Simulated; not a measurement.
# SnCl₂ (CdI2 type): the band gap by level of theory

All numbers come from a plane-wave code. Non-magnetic throughout. Whether this structure exists isn't addressed.

The cell is SnCl₂ (CdI2 type); cell and atoms were relaxed with r2SCAN+rVV10. The symmetry is P-3m1 (No. 164, trigonal); conventional cell a = 4.230 Å, c = 5.734 Å, 29.62 Å³ an atom. Around Sn lie 6 Cl at 2.86 Å; around Cl lie 3 Sn at 2.86 Å.

Relaxed lattice by functional, symmetry kept:

| functional | k mesh | a (Å) | c (Å) | volume (Å³/atom) |
| --- | --- | --- | --- | --- |
| PBE-D3(BJ) | 12×12×4 | 4.250 | 5.784 | 30.15 |
| r2SCAN+rVV10 | 6×6×4 | 4.230 | 5.734 | 29.62 |

Gaps on the r2SCAN+rVV10 cell, each the least over its mesh and the special points:
```
                                    level   k mesh  gap (eV)      kind         edges  least direct gap (eV)        rough cost
                                      LDA  12×12×4      1.85  indirect         H → A                   2.31    7 core-seconds
                                      PBE  12×12×4      2.04  indirect         H → A                   2.51    9 core-seconds
                                  PBE+SOC  12×12×4      2.00  indirect         H → A                   2.46   50 core-seconds
                                   r2SCAN  12×12×4      2.29  indirect         H → A                   2.79   19 core-seconds
                                    HSE06    6×6×4      2.85  indirect         H → A                   3.37    3 core-minutes
                                 DDH-PBE0    6×6×4      3.40  indirect         H → A                   3.92    4 core-minutes
                                     PBE0    6×6×4      3.55  indirect         H → A                   4.07  2.9 core-minutes
G0W0@PBE (265 empty bands, 120 eV, 6×6×4)    6×6×4      3.22         –  H → A (mesh)                      –   15 core-minutes
```
PBE: smearing of 0.02 eV; the others have fixed occupations.
Wave cutoffs: 420 eV, 500 eV (r2SCAN).
The G0W0 gap is PBE's gap over the path plus the quasiparticle shift read on the mesh. G0W0 here is at a finite number of bands, screening cutoff and k mesh, not at the basis limit.
Costs come from shared machines and give only the order; PBE's includes the band path. The runs had 2 threads of Arm Neoverse V1 (shared host).

With HSE06 the valence top lies at H and the conduction bottom at A, 2.85 eV higher; the smallest vertical gap, at A, is 3.37 eV. Spin-orbit coupling changes the PBE gap by -0.047 eV, to 2.00 eV.

Set against the finite-basis gap of 3.22 eV from G0W0@PBE (265 empty bands, 120 eV, 6×6×4), the closest functional is DDH-PBE0, which differs by +0.18 eV, at about 14 times r2SCAN's rough cost; G0W0 itself took about 50 times r2SCAN's rough cost. The others: PBE0 +0.33, HSE06 -0.37, r2SCAN -0.93, PBE -1.18, LDA -1.37 eV. The yardstick's own error is a tenth of an eV or more. r2SCAN covers 31 % of the step from PBE to HSE06, while HSE06 needs about 9 times r2SCAN's rough cost (on a coarser mesh). For gaps to 0.1 eV, spin-orbit coupling (up to 0.05 eV here) can be left out. All these functionals give a gap of the same kind, indirect.

Only the levels marked +SOC include spin-orbit coupling.
